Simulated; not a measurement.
The calculation used an electronic-structure code, DFT PBE, scalar-relativistic, plane waves, PAW. Settings: cutoff 420 eV, Γ-centred meshes spaced at most about 0.3 Å⁻¹, and about 0.25 Å⁻¹ or finer for metals (2π included), Gaussian smearing. No spin polarisation.

Temperature and zero-point effects are left out.

Two forms of CdTeSe₃ were relaxed alike.

A.

```cif
data_structure
_symmetry_space_group_name_H-M 'R-3m:H'
_symmetry_Int_Tables_number 166
_cell_length_a 6.0940
_cell_length_b 6.0940
_cell_length_c 13.3497
_cell_angle_alpha 90.000
_cell_angle_beta 90.000
_cell_angle_gamma 120.000
_cell_volume 429.35
loop_
_atom_site_label
_atom_site_type_symbol
_atom_site_symmetry_multiplicity
_atom_site_Wyckoff_symbol
_atom_site_fract_x
_atom_site_fract_y
_atom_site_fract_z
_atom_site_occupancy
Cd1 Cd 3 a 0.00000 0.00000 0.00000 1
Te1 Te 3 b 0.33333 0.66667 0.16667 1
Se1 Se 9 d 0.83333 0.16667 0.16667 1
```

B.

```cif
data_structure
_symmetry_space_group_name_H-M 'R32:H'
_symmetry_Int_Tables_number 155
_cell_length_a 7.0403
_cell_length_b 7.0403
_cell_length_c 10.6661
_cell_angle_alpha 90.000
_cell_angle_beta 90.000
_cell_angle_gamma 120.000
_cell_volume 457.85
loop_
_atom_site_label
_atom_site_type_symbol
_atom_site_symmetry_multiplicity
_atom_site_Wyckoff_symbol
_atom_site_fract_x
_atom_site_fract_y
_atom_site_fract_z
_atom_site_occupancy
Cd1 Cd 3 a 0.00000 0.00000 0.00000 1
Te1 Te 3 b 0.33333 0.66667 0.16667 1
Se1 Se 9 d 0.29187 0.33333 0.33333 1
```

**Question.** Which form is favoured at zero pressure, and by what margin per atom?

**Answer.** B is lower, by 155 meV/atom. A has space group R-3m (No. 166), 28.6 Å³/atom and no gap on its mesh; B has space group R32 (No. 155), 30.5 Å³/atom and no gap. Counting Se atoms around Cd and Te (those within 1.25 times the shortest such distance or 1.15 times the sum of covalent radii; the shortest distance is added where it is long for a bond), A has Cd 6, Te 6 from 3.0 Å and B has Cd 3, Te 6. The lower one is the more open, so pressure narrows the difference. Even the lower one lies +0.06 eV/atom against the reference forms of the elements (uncorrected), so neither is stable at this level. Both come from invented guesses. The lowest form computed isn't among them: it has space group P4mm (No. 99), 36.9 Å³/atom and lies 37 meV/atom below the best shown.

Spin–orbit coupling, which can matter for Te, is left out. The zero gap of R32 may come from the functional, which often closes small gaps. Cells relaxed within their symmetry can be saddle points. Some structure types and database cells were kept out of the candidates from the start, so a known form may be missing.
